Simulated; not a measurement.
# NaGdO₂, relaxation

input.yaml:

```yaml
crystal:
  lattice:
    - [-0.050056, 4.808593, 0.043776]
    - [4.678585, -0.050056, -0.016452]
    - [2.33283, 2.329868, -5.344494]
  atoms:
    - { symbol: O, position: [0.177776, 0.208, 0.570358] }
    - { symbol: O, position: [0.966835, 0.450401, 0.059559] }
    - { symbol: O, position: [0.513073, 0.003682, 0.957233] }
    - { symbol: O, position: [0.735607, 0.818568, 0.445337] }
    - { symbol: Gd, position: [0.005699, 0.980223, 0.000881], spin: 7.0 }
    - { symbol: Gd, position: [0.715741, 0.240552, 0.516293], spin: -7.0 }
    - { symbol: Na, position: [0.492627, 0.474683, 0.995919] }
    - { symbol: Na, position: [0.240171, 0.737398, 0.524987] }
kpoints:
  mp_grid: { grid: [4, 4, 4], shift: [0.0, 0.0, 0.5] }
magnetization:
  spin_polarized: true
scf:
  occupations: { method: fermi_dirac }
  lower_state_search: "off"
hamiltonian:
  pseudopotentials: { kind: paw }
  xc: pbe
basis:
  ecutwfc: 420
  fft_grid_basis: typed
relax:
  max_steps: 80
output:
  forces: true
  stress: true
  eigenvalues: true
  populations: true
  elf: true
  write_potential: true
  volumetric_format: npy
  dos:
    e_range: [-12, 8]
    de: 0.05
    projected: { site_lists: { Gd: [Gd], Na: [Na], O: [O] } }
  write_density: true
  bader: false
checkpoint:
  read: saved_state
```

The command:

```bash
dft run input.yaml --threads 2 --pin off --max-ram 4096MiB --backend cpu --events-out ev --progress --plain --runs-dir out
```

Origin of the cell: a strained cell with displaced atoms, so it need not be a known compound.

The smearing width isn't typed, so it takes its default of 0.1 eV.

The saved state is a converged single point of the same cell, with its larger moments on Gd5 up, Gd6 down.

Steps:

| step | ΔF (meV/atom) | max force component (eV/Å) | SCF iterations | step was |
| --- | --- | --- | --- | --- |
| 1 | 0.0 | 1.333 | 8 | accepted |
| 2 | -24.6 | 0.964 | 7 | accepted |
| 3 | -47.1 | 0.062 | 7 | accepted |
| 4 | -47.3 | 0.035 | 8 | accepted |
| 5 | -47.4 | 0.003 | 8 | accepted |

Before:

Space group P1 (No. 1); the run's cell has a = 4.809 Å, b = 4.679 Å, c = 6.280 Å, α = 68.25°, β = 68.94°, γ = 91.21°. Shortest distances: Gd–O 2.18 Å, Na–O 2.24 Å, O–O 2.91 Å, Gd–Na 3.22 Å, Na–Na 3.42 Å, Gd–Gd 3.47 Å.

The relaxed structure.

Space group P-1 (No. 2); the run's cell has a = 4.809 Å, b = 4.679 Å, c = 6.280 Å, α = 68.25°, β = 68.94°, γ = 91.21°. Shortest distances: Gd–O 2.33 Å, Na–O 2.37 Å, O–O 3.06 Å, Gd–Na 3.31 Å, Na–Na 3.45 Å, Gd–Gd 3.55 Å.

```
CELL_PARAMETERS angstrom
-0.05006 4.80859 0.04378
4.67858 -0.05006 -0.01645
2.33283 2.32987 -5.34449
ATOMIC_POSITIONS crystal
O 0.19839 0.20816 0.57015
O 0.94915 0.45728 0.07421
O 0.51358 0.02027 0.94738
O 0.76277 0.77115 0.44334
Gd 0.98357 0.99136 0.00574
Gd 0.72830 0.23703 0.51186
Na 0.47460 0.48299 0.02124
Na 0.23717 0.74526 0.49664
```

* Free energy lowered by: 47.4 meV/atom
* Final pressure: -3.41 GPa
* Relaxation steps listed: 5
* Gap on the mesh: 3.34 eV
* Site moments at the end (small spheres, which read low): Gd5 +6.8, Gd6 -6.8 μB
* Total moment: 0.00 μB

Caveats: f shells without a U or exact exchange are poorly placed; no spin-orbit coupling, though heavy elements are present; the SCF threshold is looser than advised for a stress.

Time: 3.2 min on 2 threads of Arm Neoverse V1, with other jobs on the host, peak memory 0.63 GiB, from a saved density.
